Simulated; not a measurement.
**MgF2 (C2/m) at 2 levels of theory**

One geometry, relaxed with PBE+D3(BJ); plane waves with PAW potentials, scalar-relativistic. No spin polarisation. Gaps are the least over mesh and band path; pressure is positive in compression.

```yaml
crystal:
  lattice:
    - [2.68843, -1.55275, -0.02379]
    - [2.68843, 1.55275, -0.02379]
    - [-1.69199, 0.00000, 8.55311]
  atoms:
    - { symbol: Mg, position: [0.50000, 0.50000, 0.50000] }
    - { symbol: Mg, position: [0.00000, 0.00000, 0.00000] }
    - { symbol: F, position: [0.20259, 0.20259, 0.60923] }
    - { symbol: F, position: [0.79741, 0.79741, 0.39077] }
    - { symbol: F, position: [0.36937, 0.36937, 0.10948] }
    - { symbol: F, position: [0.63063, 0.63063, 0.89052] }
```

```
     level  cutoff (eV)  k mesh  gap (eV)  pressure (GPa)
PBE+D3(BJ)          420   8×8×4      6.76             0.0
```

Task: What comes out on the same cell with r2SCAN?

Result:
```tsv
level	cutoff (eV)	k mesh	gap (eV)	pressure (GPa)
r2SCAN	500	8×8×4	7.63	-2.4
```

The cell holds layers, chains or molecules whose binding is poorly described in rows without D3.

It was reached by relaxing an invented guess, and it needn't be the stable form of this composition.

Wall time of the runs with 6 atoms in the input, where recorded: PBE+D3(BJ) cell relaxation, 62 s; PBE+D3(BJ) single point, 73 s; r2SCAN single point, 1.8 min. They ran on one thread of Arm Neoverse V1. The times give a sense of scale, and aren't a controlled comparison. The hosts were shared, and the program was a development build.
